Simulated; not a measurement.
## A series in volume per atom on As

Periodic Kohn-Sham DFT of a crystal at fixed atoms; pressure and stress are positive in compression; the energy is the free energy less that of spherical unpolarised free atoms; site moments are those in the method's own spheres, positive along +z. The results are calculated, by an electronic-structure code.

Cell of the first row (space group Pm-3m, No. 221):
```
As
1.0
      2.6741     0.0000     0.0000
      0.0000     2.6741     0.0000
      0.0000     0.0000     2.6741
As
1
Direct
  0.00000 0.00000 0.00000
```

Settings of every row: method all-electron LAPW; functional PBE; relativity scalar; k mesh 13x13x13; filling fermi-dirac; smearing width 0.03 eV; basis error target 0.5 meV/atom; nucleus gaussian.

Atom start moment: 0 on all atoms.

Limits: the cell comes from a prototype or a list of computed structures and needn't be the stable phase.

| row | volume per atom (Å³) | energy less free atoms (eV/atom) | pressure (GPa) |
| --- | --- | --- | --- |
| 1 | 19.121 | -4.5459 | 5.797 |
| 2 | 19.924 | -4.5645 | 1.762 |
| 3 | 20.331 | ? | ? |
| 4 | 20.737 | -4.5648 | -1.509 |
| 5 | 21.551 | -4.5504 | -4.067 |

Question: what energy less free atoms and pressure should row 3 give?

Worked fit of energy less free atoms. Take u = (V_r/V)^(2/3) − 1 with V_r = 20.331 Å³ an atom, which is twice the finite (Eulerian) strain; such expansions in the strain, on which the Birch-Murnaghan equation of state is built, carry the rest volume and the bulk modulus. The shown rows have u = 0.04175, 0.01357, -0.0131, -0.03811. Least squares give energy less free atoms = −4.56672 + 0.0133 × u + 11.61 × u² eV/atom; a straight line predicts inner rows, each left out in turn, worse (root mean square 0.012 against 0.00022 eV/atom). The rows lie off it by 0.0000, -0.0001, 0.0001, 0.0000. Its lowest point lies at u = -0.0006, or V = 20.35 Å³ an atom, and the curvature there gives the bulk modulus at fixed shape and fractions, B = (4/9)(1 + u)² E″(u)/V = 81.2 GPa. The withheld row has u = 0, so the fit gives −4.56672 + 0.0133 × (0) + 11.61 × (0)² = -4.5667 eV/atom.

The calculation gave -4.5667 eV/atom. The fit meets it to the printed digit.

Worked fit of pressure. Take u = (V_r/V)^(2/3) − 1 with V_r = 20.331 Å³ an atom, which is twice the finite (Eulerian) strain; such expansions in the strain, on which the Birch-Murnaghan equation of state is built, carry the rest volume and the bulk modulus. The shown rows have u = 0.04175, 0.01357, -0.0131, -0.03811. Least squares give pressure = 0.0297 + 122.155 × u + 383.59 × u² GPa; a straight line predicts inner rows, each left out in turn, worse (root mean square 0.39 against 0.0093 GPa). The rows lie off it by -0.001, 0.004, -0.004, 0.002. The pressure vanishes at u = -0.0002, or V = 20.34 Å³ an atom, and there the bulk modulus at fixed shape and fractions is B = −V dP/dV = (2/3)(1 + u) dP/du = 81.3 GPa. The withheld row has u = 0, so the fit gives 0.0297 + 122.155 × (0) + 383.59 × (0)² = 0.030 GPa.

The calculation gave 0.032 GPa. The fit lies 0.002 GPa (6.3 % of the value, 0.02 % of the column's range) below it; its largest miss of a shown row is 0.004 GPa.

Run times: 5 timed runs behind this took 6.2 to 11 s of wall time each (median 6.3 s), on one thread of Arm Neoverse V1. Launch command: `dft run input.yaml --threads 1 --pin off --max-ram 2048MiB --backend cpu --events-out ev --progress --plain --runs-dir out`. The hosts were shared, so the times are rough. The program was a development build.
